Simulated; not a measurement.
# What a trial cell of AgOs3 relaxes into

Theory: DFT PBE, scalar-relativistic, plane waves, PAW. Cutoff 420 eV, Γ-centred k mesh, Gaussian smearing, no spin polarisation in the final step.

The start puts AgOs3 on the BiF3 (D0_3) structure type (Fm-3m, No. 225), with Ag in place of Bi, Os in place of F, at a guessed volume.

```
CELL_PARAMETERS angstrom
0.00000 3.23896 3.23896
3.23896 0.00000 3.23896
3.23896 3.23896 0.00000
ATOMIC_POSITIONS crystal
Ag 0.00000 0.00000 0.00000
Os 0.50000 0.50000 0.50000
Os 0.25000 0.25000 0.25000
Os 0.75000 0.75000 0.75000
```

Cell and atoms relax at zero pressure; the relaxation can't lower the symmetry of the start. After a coarse first stage the cell is made exact in the group found at 0.06 Å.

Formation energies are uncorrected and refer to the elements' standard structures at the same level.

Q: Describe the relaxed structure.

A: It keeps Fm-3m (No. 225). The result has the BiF3 (D0_3) structure. Conventional cell: a = 6.239 Å. Ag has 8 Os at 2.70 Å and 6 Os at 3.12 Å; Os on Wyckoff site b (1 atom of the primitive cell) is coordinated by 8 Os at 2.70 Å and 6 Ag at 3.12 Å; Os on Wyckoff site c (2 atoms of the primitive cell) is coordinated by 4 Ag at 2.70 Å, 4 Os at 2.70 Å and 6 Os at 3.12 Å.

```
Ag Os
1.0
     0.00000    3.11949    3.11949
     3.11949    0.00000    3.11949
     3.11949    3.11949    0.00000
Ag Os
1 3
Direct
  0.00000 0.00000 0.00000
  0.50000 0.50000 0.50000
  0.25000 0.25000 0.25000
  0.75000 0.75000 0.75000
```

Q: What are its volume, energy, density and gap?

A: The volume per atom is 15.18 Å³. The density is 18.56 g/cm³. The energy over the elements is 0.98 eV/atom. The gap on the 14×14×14 mesh is 0 eV (a metal).

The final run used a 14×14×14 mesh on its 4-atom cell and 0.10 eV smearing. For metals, differences of a few meV/atom aren't resolved. Spin–orbit coupling is left out. Symmetry constrained the relaxation, so the result can be a saddle point.

Cost: 4 runs of about 1.2 core-minutes in all, on Arm Neoverse V1 (shared hosts).